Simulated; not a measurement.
# Notes on AgBr

```yaml
crystal:
  lattice:
    - [0.00000, 3.71966, 3.71966]
    - [3.71966, 0.00000, 3.71966]
    - [3.71966, 3.71966, 0.00000]
  atoms:
    - { symbol: Br, position: [0.12500, 0.12500, 0.12500] }
    - { symbol: Br, position: [0.87500, 0.87500, 0.87500] }
    - { symbol: Ag, position: [0.37500, 0.37500, 0.37500] }
    - { symbol: Ag, position: [0.62500, 0.62500, 0.62500] }
```

The numbers come from plane-wave PAW DFT: PBEsol, spin-orbit coupling, 420 eV, 8×8×8 Γ-centred k points, fermi-dirac occupations (width 0.1 eV). Nothing was relaxed.

The state carries no moments; the state need not be the lowest.

(1) Metal or insulator?

(2) What is the formation energy?

(3) How is the charge shared?

(4) Are the atoms at rest?

(5) What does the stress say?

Origin: a known structure type with other elements, at an estimated volume, so it need not be a known compound.

Answers

(1) It is a metal, with about 0.92 states/eV a cell as the mean within 0.25 eV of the Fermi level, mostly Br p (85 %).

(2) 0.30 eV an atom against the elements' usual phases (free molecules for gases, crystals otherwise, with no correction for O₂ or N₂), so at this geometry it isn't bound against them. Relaxing would lower it.

(3) Bader charges in e: Ag +0.40, Br -0.40. In the mean Ag gives up most and Br takes most.

(4) The forces vanish by the symmetry of the sites.

(5) The pressure is -5.9 GPa (compression positive), so with the atoms held at these fractions the cell would first shrink.

Cost: the run behind this (4 atoms in its input) took 48 s (wall time) on 2 threads (processor not recorded). The command was `dft run input.yaml --threads 2 --pin off --max-ram 5120MiB --backend cpu --events-out ev --progress --plain --runs-dir out`. The program was a development build.
